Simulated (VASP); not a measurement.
A run of VASP 6.6.1 is set up as follows.

The input INCAR:

```
SYSTEM = Au
  PREC = Accurate
  ENCUT = 320
  EDIFF = 1E-6
  ISMEAR = -1
  SIGMA = 0.05
  LREAL = .FALSE.
  LASPH = .TRUE.
  NELM = 100
  ALGO = Normal
  ISIF = 2
  LWAVE = .FALSE.
  LCHARG = .FALSE.
  GGA = CA
  IBRION = 2
  NSW = 60
  EDIFFG = -0.005
```

KPOINTS

```
Automatic mesh
0
G
  5 5 5
  0 0 0
```

POSCAR

```
Au
1.0
    8.1020000000      0.0000000000      0.0000000000
    0.0000000000      8.1020000000      0.0000000000
    0.0000000000      0.0000000000      8.1020000000
Au
31
Direct
    0.0000000000      0.0000000000      0.5000000000
    0.0000000000      0.5000000000      0.0000000000
    0.0000000000      0.5000000000      0.5000000000
    0.5000000000      0.0000000000      0.0000000000
    0.5000000000      0.0000000000      0.5000000000
    0.5000000000      0.5000000000      0.0000000000
    0.5000000000      0.5000000000      0.5000000000
    0.0000000000      0.2500000000      0.2500000000
    0.0000000000      0.2500000000      0.7500000000
    0.0000000000      0.7500000000      0.2500000000
    0.0000000000      0.7500000000      0.7500000000
    0.5000000000      0.2500000000      0.2500000000
    0.5000000000      0.2500000000      0.7500000000
    0.5000000000      0.7500000000      0.2500000000
    0.5000000000      0.7500000000      0.7500000000
    0.2500000000      0.0000000000      0.2500000000
    0.2500000000      0.0000000000      0.7500000000
    0.2500000000      0.5000000000      0.2500000000
    0.2500000000      0.5000000000      0.7500000000
    0.7500000000      0.0000000000      0.2500000000
    0.7500000000      0.0000000000      0.7500000000
    0.7500000000      0.5000000000      0.2500000000
    0.7500000000      0.5000000000      0.7500000000
    0.2500000000      0.2500000000      0.0000000000
    0.2500000000      0.2500000000      0.5000000000
    0.2500000000      0.7500000000      0.0000000000
    0.2500000000      0.7500000000      0.5000000000
    0.7500000000      0.2500000000      0.0000000000
    0.7500000000      0.2500000000      0.5000000000
    0.7500000000      0.7500000000      0.0000000000
    0.7500000000      0.7500000000      0.5000000000
```

Potentials or basis: VASP PAW LDA potentials, release 64 (Au).

Launch:

```console
$ cat potpaw_LDA.64/Au/POTCAR > POTCAR
$ mpirun -np 1 vasp_std > vasp.out
```

Problem. Predict the energy gained by relaxing.

Solution. 4.3 meV/atom.

Problem. Estimate the band gap on the k mesh.

Solution. None (metal or under the smearing width).

Step by step:
```csv
step,energy change (eV),largest force (eV/Å),pressure (GPa)
1,0.0000,0.4020,-2.69
2,-0.0770,0.2556,-2.92
3,-0.1281,0.0834,-3.18
4,-0.1282,0.0814,-3.17
5,-0.1316,0.0245,-3.18
6,-0.1319,0.0006,-3.19
```

The run has no spin-orbit coupling, so splittings on Au are missing.

Run time: the LDA relaxation behind this (31 atoms in its input) took 24 min (wall time) on one MPI rank of Intel Xeon 6975P-C (Granite Rapids). The host was shared with other jobs, which can slow a run.
